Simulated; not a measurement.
## How much do the gradients of NaVAsO₅ depend on the method?

Cell: a computed structure from the Materials Project (it need not be an observed phase), its atoms then relaxed with PBE in this cell.

```
CELL_PARAMETERS angstrom
6.80705 0.00000 0.00000
0.00000 8.87978 0.00000
-3.00440 0.00000 6.55907
ATOMIC_POSITIONS crystal
Na 0.24228 0.57925 0.23052
Na 0.75772 0.07925 0.26948
Na 0.75772 0.42075 0.76948
Na 0.24228 0.92075 0.73052
V 0.74488 0.73933 0.52353
V 0.25512 0.23933 0.97647
V 0.25512 0.26067 0.47647
V 0.74488 0.76067 0.02353
As 0.24945 0.56485 0.74789
As 0.75055 0.06485 0.75211
As 0.75055 0.43515 0.25211
As 0.24945 0.93515 0.24789
O 0.43388 0.69220 0.90270
O 0.56612 0.19220 0.59730
O 0.56612 0.30780 0.09730
O 0.43388 0.80780 0.40270
O 0.63714 0.54331 0.38004
O 0.36286 0.04331 0.11996
O 0.36286 0.45669 0.61996
O 0.63714 0.95669 0.88004
O 0.75292 0.69007 0.74811
O 0.24708 0.19007 0.75189
O 0.24708 0.30993 0.25189
O 0.75292 0.80993 0.24811
O 0.84509 0.95566 0.60891
O 0.15491 0.45566 0.89109
O 0.15491 0.04434 0.39109
O 0.84509 0.54434 0.10891
O 0.05120 0.82161 0.07987
O 0.94880 0.32161 0.42013
O 0.94880 0.17839 0.92013
O 0.05120 0.67839 0.57987
```

Atom numbers follow the list; atoms alike are taken as one site, whose name carries the number of the first.

First run. All values are calculated (DFT, PBE, plane waves and PAW, scalar-relativistic, collinear spin, 420 eV cutoff, Γ-centred 6×4×5 k-points, Fermi–Dirac smearing 0.05 eV), not measured. Start moments as typed (μB): 0 0 0 0 -1 1 1 -1 0 0 0 0 0 0 0 0 0 0 0 0 0 0 0 0 0 0 0 0 0 0 0 0 by atom.

```json
{"site": "Na", "atom": "1", "V_zz (10²¹ V/m²)": "1.06", "η": "0.31", "m (μB)": "0.00"}
{"site": "V", "atom": "5", "V_zz (10²¹ V/m²)": "1.26", "η": "0.68", "m (μB)": "-0.67"}
{"site": "As", "atom": "9", "V_zz (10²¹ V/m²)": "-1.30", "η": "0.35", "m (μB)": "0.00"}
{"site": "O13", "atom": "13", "V_zz (10²¹ V/m²)": "13.90", "η": "0.17", "m (μB)": "0.00"}
{"site": "O17", "atom": "17", "V_zz (10²¹ V/m²)": "13.19", "η": "0.26", "m (μB)": "0.00"}
{"site": "O21", "atom": "21", "V_zz (10²¹ V/m²)": "-1.06", "η": "0.88", "m (μB)": "0.07"}
{"site": "O25", "atom": "25", "V_zz (10²¹ V/m²)": "13.30", "η": "0.30", "m (μB)": "0.00"}
{"site": "O29", "atom": "29", "V_zz (10²¹ V/m²)": "13.84", "η": "0.23", "m (μB)": "-0.01"}
```

Second run. The same atoms and settings, except that the functional is r2SCAN and the cutoff is 500 eV.

(1) Given the first result, estimate the second.

Answers

(1) 

```json
{"site": "Na", "atom": "1", "V_zz": "1.12", "η": "0.30", "change of V_zz": "+0.06", "m (μB)": "0.00"}
{"site": "V", "atom": "5", "V_zz": "2.08", "η": "0.27", "change of V_zz": "+0.82", "m (μB)": "-0.73"}
{"site": "As", "atom": "9", "V_zz": "-1.46", "η": "0.32", "change of V_zz": "-0.16", "m (μB)": "0.00"}
{"site": "O13", "atom": "13", "V_zz": "14.21", "η": "0.18", "change of V_zz": "+0.31", "m (μB)": "0.00"}
{"site": "O17", "atom": "17", "V_zz": "13.57", "η": "0.24", "change of V_zz": "+0.38", "m (μB)": "0.00"}
{"site": "O21", "atom": "21", "V_zz": "-0.84", "η": "0.98", "change of V_zz": "+0.22", "m (μB)": "0.10"}
{"site": "O25", "atom": "25", "V_zz": "13.70", "η": "0.29", "change of V_zz": "+0.40", "m (μB)": "0.00"}
{"site": "O29", "atom": "29", "V_zz": "14.18", "η": "0.23", "change of V_zz": "+0.34", "m (μB)": "-0.01"}
```

The largest change of V_zz is on V, from 1.26 to 2.08. In per cent, |V_zz| changes by +6 on Na, +65 on V, +13 on As, -20 to +3 on O (all sites that start above 0.5). Where |V_zz| stays above 0.1, η moves most on V, from 0.68 to 0.27. The absolute magnetisation of the cell goes from 4.7 to 5.1 μB.

The magnetic order is the one that the run reached from its start moments, not necessarily the measured one.
For the first run: With a gap of 0.5 eV on this mesh, the gradients can still move by some per cent as the k-mesh gets denser.
For the second run: At this cell the r2SCAN pressure is -7 GPa, so with r2SCAN the cell would shrink if it were relaxed. The entry's cell may itself be off. The largest force is 0.6 eV/Å, so the atoms aren't at the calculated equilibrium and relaxing them would move these values. The program didn't check the stability of this electronic state in full, so a lower one may lie near.

Run times: of two timed runs behind this (inputs of 32 atoms), the shorter took 4.8 min of wall time and the longer 9.1 min, on 4 threads of Intel Xeon Platinum 8488C (Sapphire Rapids). Launch command: `dft run input.yaml --threads 4 --pin off --max-ram 10240MiB --backend cpu --events-out ev --progress --plain --runs-dir out`. The hosts were shared, so the times are rough. The program was a development build.
